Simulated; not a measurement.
## NbMo3S8: rattling a relaxed structure

It was reached by relaxing an invented guess, and it needn't be the stable form of this composition.

Method: DFT PBE, scalar-relativistic, plane waves, PAW. Plane waves to 420 eV, a k mesh through Γ of 6×6×6 on the computed 12-atom cell and Gaussian smearing (0.10 eV); no spin polarisation.

The cell below (12 atoms, space group R-3m (No. 166)) is relaxed within its symmetry.

```cif
data_structure
_symmetry_space_group_name_H-M 'P 1'
_symmetry_Int_Tables_number 1
_cell_length_a 7.8625
_cell_length_b 7.8625
_cell_length_c 7.8625
_cell_angle_alpha 48.549
_cell_angle_beta 48.549
_cell_angle_gamma 48.549
_cell_volume 250.46
loop_
_atom_site_label
_atom_site_type_symbol
_atom_site_fract_x
_atom_site_fract_y
_atom_site_fract_z
_atom_site_occupancy
Nb1 Nb 0.50000 0.50000 0.50000 1
Mo1 Mo 0.50000 0.00000 0.00000 1
Mo2 Mo 0.00000 0.50000 0.00000 1
Mo3 Mo 0.00000 0.00000 0.50000 1
S1 S 0.25477 0.76165 0.25477 1
S2 S 0.25477 0.25477 0.76165 1
S3 S 0.76165 0.25477 0.25477 1
S4 S 0.75837 0.75837 0.75837 1
S5 S 0.74523 0.23835 0.74523 1
S6 S 0.74523 0.74523 0.23835 1
S7 S 0.23835 0.74523 0.74523 1
S8 S 0.24163 0.24163 0.24163 1
```

For the test it was strained at random (σ = 1.5 % a component), the atoms were moved at random (σ = 0.15 Å), and all was relaxed again on a 6×6×6 mesh (in the run’s order of axes) with 0.20 eV smearing, with no symmetry imposed.

Weakly bound directions are ill-defined at this level, which has no dispersion term. An odd number of electrons in the primitive cell allows no gap without spin; a larger cell or a magnetic state could open one.

Question: Is the structure stable against such a distortion?

Answer: It doesn't return. The energy falls by 63 meV/atom on that mesh, the volume changes by 1.4 %, and the end has space group R3m (No. 160) at a loose tolerance. Relaxed again on an 8×8×6 mesh with 0.10 eV smearing, the new structure lies 63 meV/atom below the first (mesh in the axes of the run's cell; the cell below is made exact in the group named). Space group Cm (No. 8), monoclinic, a = 11.420 Å, b = 6.593 Å, c = 7.763 Å, β = 119.7°. Nb is surrounded by 6 S at 2.41–2.53 Å and 6 Mo at 3.31 Å; around Mo on a site of symmetry 1 lie 6 S at 2.38–2.53 Å, 2 Mo at 2.79 Å and 2 Nb at 3.31 Å; around Mo on a site of symmetry m lie 6 S at 2.38–2.53 Å, 2 Mo at 2.79 Å and 2 Nb at 3.31 Å; S on a site of symmetry m has 2 Mo at 2.39 Å and 1 Nb at 2.53 Å; 5 more sites not described.

```cif
data_structure
_symmetry_space_group_name_H-M 'P 1'
_symmetry_Int_Tables_number 1
_cell_length_a 6.5933
_cell_length_b 6.5933
_cell_length_c 7.7629
_cell_angle_alpha 115.413
_cell_angle_beta 115.413
_cell_angle_gamma 60.001
_cell_volume 253.85
loop_
_atom_site_label
_atom_site_type_symbol
_atom_site_fract_x
_atom_site_fract_y
_atom_site_fract_z
_atom_site_occupancy
Nb1 Nb 0.50186 0.50186 0.50564 1
Mo1 Mo 0.02512 0.44863 0.49902 1
Mo2 Mo 0.02511 0.02511 0.49906 1
Mo3 Mo 0.44863 0.02512 0.49902 1
S1 S 0.25190 0.25190 0.26083 1
S2 S 0.75436 0.25191 0.26088 1
S3 S 0.25191 0.75436 0.26088 1
S4 S 0.77013 0.77013 0.31255 1
S5 S 0.74359 0.74359 0.71455 1
S6 S 0.22950 0.74358 0.71456 1
S7 S 0.74358 0.22950 0.71456 1
S8 S 0.25367 0.25367 0.75841 1
```

Wall-clock times with 12 atoms in the input, where recorded: PBE single point, 8.7 s; PBE cell relaxation (3 runs), 82 s to 9.3 min each. They ran on 4 threads of Arm Neoverse V1. Launch command: `dft run input.yaml --threads 4 --pin off --max-ram 8192MiB --backend cpu --events-out ev --progress --plain --runs-dir out`. This isn't a like-for-like benchmark. The hosts were shared with other jobs. The program was a development build.
